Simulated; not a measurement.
Method: DFT PBE, scalar-relativistic, plane waves, PAW. All cells share a 420 eV cutoff and Γ-centred k meshes spaced at most about 0.3 Å⁻¹ (about 0.25 or finer for metals, 2π included). No spin polarisation in the final relaxations.

Temperature and zero-point effects are left out.

Compare these two cells of BeH2, each relaxed at this level.

1.

```
CELL_PARAMETERS angstrom
2.93160 0.00000 0.00000
0.00000 2.93160 0.00000
0.00000 0.00000 3.10770
ATOMIC_POSITIONS crystal
Be 0.00000 0.00000 0.50000
H 0.00000 0.50000 0.50000
H 0.50000 0.00000 0.50000
```

2.

```
CELL_PARAMETERS angstrom
4.23177 0.00000 0.00000
0.00000 5.28353 0.00000
-0.00733 0.00000 4.59542
ATOMIC_POSITIONS crystal
Be 0.14443 0.12023 0.75733
Be 0.50000 0.81936 0.00000
Be 0.85557 0.12023 0.24267
Be 0.00000 0.51312 0.00000
H 0.44011 0.98568 0.75319
H 0.00000 0.01096 0.00000
H 0.00000 0.02122 0.50000
H 0.16236 0.38929 0.75885
H 0.55989 0.98568 0.24681
H 0.25655 0.65576 0.12985
H 0.74345 0.65576 0.87015
H 0.83764 0.38929 0.24115
```

Task: Which form is favoured at zero pressure, and by what margin per atom?

Result: Cell 2 is lower, by 0.43 eV/atom. Cell 1 has space group P4/mmm (No. 123), 8.9 Å³/atom and no gap on its mesh; cell 2 has space group P2 (No. 3), 8.6 Å³/atom and a gap of 4.20 eV. Counting H atoms around Be (those within 1.25 times the shortest such distance or 1.15 times the sum of covalent radii), cell 1 and cell 2 both have Be 4. Both come from invented guesses. The part of the Crystallography Open Database at hand lists BeH2 in space group No. 72, which no cell shown has.

Weakly bound directions are ill-defined at this level, which has no dispersion term (P4/mmm), and this can change margins and order among such cells. Kohn–Sham gaps at this level usually fall short of measured ones. With hydrogen, zero-point motion can shift such differences by 10 meV/atom or more. With atoms moved at random, P2 came back. Other cells relaxed within their symmetry can be saddle points.

Cost: two of the runs behind this (PBE cell relaxation; inputs of 3 to 12 atoms) took 28 s of wall time each, on one thread of Arm Neoverse N1 or Arm Neoverse V2. Launch command of the longer: `dft run input.yaml --threads 1 --pin off --max-ram 2048MiB --backend cpu --events-out ev --progress --plain --runs-dir out`. The hosts were shared with other jobs. The program was a development build.
